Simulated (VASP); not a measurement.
# MgS: G0W0 on PBE, by k mesh and long-wave term of the screening

MgS, Fm-3m (no. 225), 2 atoms in the cell. PBE, GW; PAW potentials S_GW, Mg_GW (PBE set).

| k mesh | Long-wave term of the screening | Quasiparticle gap on the mesh (eV) | Gap of the starting point on the mesh (eV) | Quasiparticle gap at the zone centre (eV) | Starting gap at the zone centre (eV) | Correction of the gap between the band edges on the mesh (eV) | Time (s) |
|---|---|---|---|---|---|---|---|
| 3 × 3 × 3 | perturbation theory (k.p) | 5.10 | 3.67 | 5.10 | 3.67 | 1.44 | 4.8 |
| 3 × 3 × 3 | finite differences along k (LPEAD) | 5.40 | 3.67 | 5.40 | 3.67 | 1.73 | 4.9 |
| 4 × 4 × 4 | perturbation theory (k.p) | 4.22 | 2.75 | 5.16 | 3.70 | 1.47 | 7.5 |
| 4 × 4 × 4 | finite differences along k (LPEAD) | 4.34 | 2.75 | 5.27 | 3.70 | 1.59 | 7.7 |
| 6 × 6 × 6 | perturbation theory (k.p) | 4.27 | 2.77 | 5.18 | 3.71 | 1.50 | 30 |
| 6 × 6 × 6 | finite differences along k (LPEAD) | 4.29 | 2.77 | 5.20 | 3.71 | 1.51 | 28 |

Limits: rows 1, 2: the gaps are those between levels on the mesh, so a band edge that lies off it isn't seen; an odd mesh misses the points of the zone boundary, where band edges often lie; rows 3, 4, 5, 6: the gaps are those between levels on the mesh, so a band edge that lies off it isn't seen.

## Input of the first row

INCAR.step1:
```
  PREC = Accurate
  ENCUT = 300
  ISMEAR = 0
  SIGMA = 0.05
  LASPH = True
  LREAL = False
  GGA = PE
  ALGO = Normal
  EDIFF = 1E-8
  NELM = 150
  LWAVE = True
  LCHARG = False
  KPAR = 4
```

INCAR.step2, as INCAR.step1 but for:
```
- ALGO = Normal
- NELM = 150
+ ALGO = Exact
+ NELM = 1
+ ISTART = 1
+ NBANDS = 100
+ LOPTICS = True
```

INCAR.step3:
```
  PREC = Accurate
  ENCUT = 300
  ISMEAR = 0
  SIGMA = 0.05
  LASPH = True
  LREAL = False
  GGA = PE
  ALGO = EVGW0
  NBANDS = 100
  NBANDSGW = 8
  ENCUTGW = 130
  NOMEGA = 50
  PRECFOCK = Fast
  ISTART = 1
  LWAVE = False
  LCHARG = False
  NELMGW = 1
  OMEGAMAX = 20
  KPAR = 4
```

KPOINTS:
```
k-points
0
Gamma
  3 3 3
```

POSCAR:
```
MgS
1.0
    0.0000000000      2.6016500000      2.6016500000
    2.6016500000      0.0000000000      2.6016500000
    2.6016500000      2.6016500000      0.0000000000
S Mg
1 1
Direct
    0.5000000000      0.5000000000      0.5000000000
    0.0000000000      0.0000000000      0.0000000000
```

Commands (each step's output is kept before the next begins):
```
cat potpaw_PBE.64/S_GW/POTCAR potpaw_PBE.64/Mg_GW/POTCAR > POTCAR
cp INCAR.step1 INCAR
mpirun -np 4 vasp_std > vasp.out
cp INCAR.step2 INCAR
mpirun -np 4 vasp_std > vasp.out
cp INCAR.step3 INCAR
mpirun -np 4 vasp_std > vasp.out
```

Changes of the last row against the first:
```
(step 2)
+ LPEAD = True
(KPOINTS)
-  3 3 3
+  6 6 6
```

VASP 6.6.1 took 4.8 s on 4 cores (Intel Xeon 6975P-C (Granite Rapids)), a shared host.
